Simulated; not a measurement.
Ga₂O₃: relaxation step by step

A trial structure of Ga₂O₃ was built thus: 4-, 6-connected net, the two elements on its two kinds of vertex (Immm, No. 71). Lengths were set from tabulated atomic sizes, so they are only a guess.

```
CELL_PARAMETERS angstrom
-1.31748 1.87585 4.09319
1.31748 -1.87585 4.09319
1.31748 1.87585 -4.09319
ATOMIC_POSITIONS crystal
Ga 0.66236 0.66236 0.00000
Ga 0.33764 0.33764 0.00000
O 0.50000 0.00000 0.50000
O 0.17644 0.67644 0.50000
O 0.82356 0.32356 0.50000
```

Computed with DFT PBE, scalar-relativistic, plane waves, PAW. Cutoff 420 eV, Gaussian smearing, Γ-centred meshes. Cell and atoms relax first on a coarse mesh and then on a converged one. In between, the cell is made exact in the group found at 0.06 Å. The steps can't lower the symmetry of their start. No spin polarisation.

Steps on the 8×8×8 mesh (5 atoms, 10 steps). The free energy counts from the last step; the plane-wave basis is renewed at times, which shifts energy and pressure.

```
step  ΔF (meV/atom)  V (Å³/atom)  P (GPa)  largest force component (eV/Å)
   1          530.0         8.09    80.03                           1.641
   2          193.5         9.03    36.19                           0.705
   3           65.4         9.96     8.69                           0.059
   4           56.2        10.44    -1.39                           0.218
   5           54.2        10.36    -0.23                           0.009
   6           54.1        10.34     0.01                           0.006
   7            7.4        10.34     5.86                           0.032
   8            2.2        10.63     1.29                           0.021
   9            2.3        10.71     0.01                           0.015
  10            0.0        10.71     0.09                           0.016
```

The relaxed structure, after a last relaxation on the converged mesh:

```cif
data_structure
_symmetry_space_group_name_H-M 'P 1'
_symmetry_Int_Tables_number 1
_cell_length_a 5.2504
_cell_length_b 5.2504
_cell_length_c 5.2504
_cell_angle_alpha 147.494
_cell_angle_beta 136.087
_cell_angle_gamma 55.686
_cell_volume 53.57
loop_
_atom_site_label
_atom_site_type_symbol
_atom_site_fract_x
_atom_site_fract_y
_atom_site_fract_z
_atom_site_occupancy
Ga1 Ga 0.65425 0.65425 0.00000 1
Ga2 Ga 0.34575 0.34575 0.00000 1
O1 O 0.50000 0.00000 0.50000 1
O2 O 0.19900 0.69900 0.50000 1
O3 O 0.80100 0.30100 0.50000 1
```

The symmetry stays Immm (No. 71). The volume per atom grows by 32.4 %, from 8.1 to 10.7 Å³. The shortest distance goes from 1.86 Å (Ga–O) to 2.00 Å (Ga–O). The energy falls by about 0.53 eV/atom (the start's value is from the coarse mesh). Around Ga lie 6 O at 2.00–2.05 Å; O on a site of symmetry mmm has 4 Ga at 2.05 Å; around O on a site of symmetry mm2 lie 4 Ga at 2.00–2.01 Å.

- Volume per atom: 10.71 Å³
- Density: 5.81 g/cm³
- Formation energy: −1.699 eV/atom
- Gap on the 12×12×12 mesh of the 5-atom cell: 2.08 eV

Energies over the elements count from the elements' standard structures at the same level (O₂ as a molecule), with no fitted energy shifts.

The last run used Gaussian smearing of 0.02 eV. Kohn–Sham gaps at this level usually fall short of measured ones. A later test with randomly moved atoms came back to the same energy, though modes that don't fit the test's cell weren't probed. In all, the 3 runs took 2.8 min on 1 thread of Arm Neoverse V2, on a shared host.
